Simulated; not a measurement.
All numbers below come from DFT PBE, scalar-relativistic, plane waves, PAW. All cells share a 420 eV cutoff and Γ-centred k meshes spaced at most about 0.3 Å⁻¹ (about 0.25 or finer for metals, 2π included). No spin polarisation.

Each guess is relaxed in cell and atoms at zero pressure, on a coarse mesh first where it starts far from rest and then on a converged one. The steps can't lower the symmetry of the start, but it can rise. Energies are static (0 K, no zero-point motion).

Two unrelaxed guesses for Zn₂GeN₃:

A.

```
CELL_PARAMETERS angstrom
2.22639 -4.78661 0.00000
2.22639 4.78661 0.00000
0.00000 0.00000 3.49423
ATOMIC_POSITIONS crystal
Zn 0.65950 0.34050 0.50000
Zn 0.34050 0.65950 0.50000
Ge 0.00000 0.00000 0.00000
N 0.50000 0.50000 0.00000
N 0.85690 0.14310 0.50000
N 0.14310 0.85690 0.50000
```

B.

```
CELL_PARAMETERS angstrom
5.44787 0.00000 0.00000
-2.72393 4.71799 0.00000
0.00000 0.00000 2.92173
ATOMIC_POSITIONS crystal
Zn 0.33333 0.66667 0.00000
Zn 0.66667 0.33333 0.00000
Ge 0.00000 0.00000 0.00000
N 0.50000 0.00000 0.50000
N 0.50000 0.50000 0.50000
N 0.00000 0.50000 0.50000
```

Question: Do they relax into the same structure? If not, which is lower?

Answer: No. A ends lower, by 0.95 eV/atom. A: Cmmm at 12.4 Å³/atom → Cmmm at 10.6 Å³/atom; B: P6/mmm at 12.5 Å³/atom → P6/mmm at 11.9 Å³/atom. The shortest distance is 2.02 Å (Ge–N and Zn–N) in the end of A and 2.11 Å (Zn–N) in the end of B. End of A. Conventional cell: a = 4.338 Å, b = 9.567 Å, c = 3.072 Å. Zn has 5 N at 2.02–2.17 Å; Ge is surrounded by 4 N at 2.02 Å and 2 N at 2.17 Å; around N on a site of symmetry mmm lie 4 Zn at 2.12 Å and 2 Ge at 2.17 Å; 1 more site not described. End of B. Conventional cell: a = 5.323 Å, c = 2.899 Å. Zn is surrounded by 6 N at 2.11 Å, 2 Zn at 2.90 Å, 3 Zn at 3.07 Å and 3 Ge at 3.07 Å; around Ge lie 2 Ge at 2.90 Å, 12 N at 3.03 Å and 6 Zn at 3.07 Å; N is surrounded by 4 Zn at 2.11 Å, 4 N at 2.66 Å, 2 N at 2.90 Å and 4 Ge at 3.03 Å.

Cells without such a test can be saddle points. Shaken at random and relaxed again, the end of A falls into a cell with space group Amm2 (No. 38), 109 meV/atom lower and the lowest form computed, so it is a saddle point or a shallow minimum. Even the lowest of the cells shown lies +0.38 eV/atom against the elements. In Cmmm, P6/mmm an odd number of electrons in the primitive cell allows no gap without spin; a larger cell or a magnetic state could open one. Some structure types and database cells were kept out of the candidates from the start, so a known form may be missing.
